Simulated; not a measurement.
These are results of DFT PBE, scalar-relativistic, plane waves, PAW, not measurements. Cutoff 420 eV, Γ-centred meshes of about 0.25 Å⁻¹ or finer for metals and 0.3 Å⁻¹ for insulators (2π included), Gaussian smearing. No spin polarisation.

All energies are static (0 K, no zero-point motion).

Two forms of InBiSe4 were relaxed alike.

A.

```yaml
crystal:
  lattice:
    - [5.47971, 0.00000, 0.00000]
    - [0.00000, 5.47971, 0.00000]
    - [0.00000, 0.00000, 5.57288]
  atoms:
    - { symbol: In, position: [0.00000, 0.00000, 0.00000] }
    - { symbol: Bi, position: [0.50000, 0.50000, 0.00000] }
    - { symbol: Se, position: [0.00000, 0.50000, 0.73071] }
    - { symbol: Se, position: [0.50000, 0.00000, 0.26929] }
    - { symbol: Se, position: [0.00000, 0.50000, 0.26929] }
    - { symbol: Se, position: [0.50000, 0.00000, 0.73071] }
```

B.

```yaml
crystal:
  lattice:
    - [4.13936, 0.00000, 0.00000]
    - [-2.06968, 3.58479, 0.00000]
    - [0.00000, 0.00000, 10.62056]
  atoms:
    - { symbol: In, position: [0.00000, 0.00000, 0.00000] }
    - { symbol: Bi, position: [0.00000, 0.00000, 0.50000] }
    - { symbol: Se, position: [0.33333, 0.66667, 0.13954] }
    - { symbol: Se, position: [0.66667, 0.33333, 0.86046] }
    - { symbol: Se, position: [0.33333, 0.66667, 0.66147] }
    - { symbol: Se, position: [0.66667, 0.33333, 0.33853] }
```

**Question.** Which is lower in energy, and by how much?

**Answer.** B is lower, by 114 meV/atom. A has space group P4/mmm (No. 123), 27.9 Å³/atom and no gap on its mesh; B has space group P-3m1 (No. 164), 26.3 Å³/atom and no gap. Counting Se atoms around Bi and In (those within 1.25 times the shortest such distance or 1.15 times the sum of covalent radii, 1.27 where that leaves under three; the shortest distance is added where it exceeds 1.18 times the sum of covalent radii), A has In 8 from 3.1 Å, Bi 8 and B has In 6, Bi 6. A holds Se–Se pairs (shortest 2.57 Å); in B the shortest Se–Se distance is 3.19 Å. Both come from trial cells of a structure search, whose lowest cell (P2/m, 30.0 Å³/atom) lies 63 meV/atom below the lower of the two.

No dispersion correction is applied, so the spacing and binding between layers, chains or molecules are poorly described (P-3m1), and this can change margins and order among such cells. These runs have no spin–orbit coupling, which can matter for Bi. Cells relaxed within their symmetry can be saddle points. Some candidate types were left out of the draw beforehand, so a known form may be missing.

Run times: 3 of the runs behind this (PBE cell relaxation; inputs of 6 atoms) took 97 s to 4.5 min of wall time each, on one thread of Intel Xeon Platinum 8259CL (Skylake/Cascade Lake). Launch command: `dft run input.yaml --threads 1 --pin off --max-ram 2560MiB --backend cpu --events-out ev --progress --plain --runs-dir out`. The hosts were shared, so the times are rough. The program was a development build.
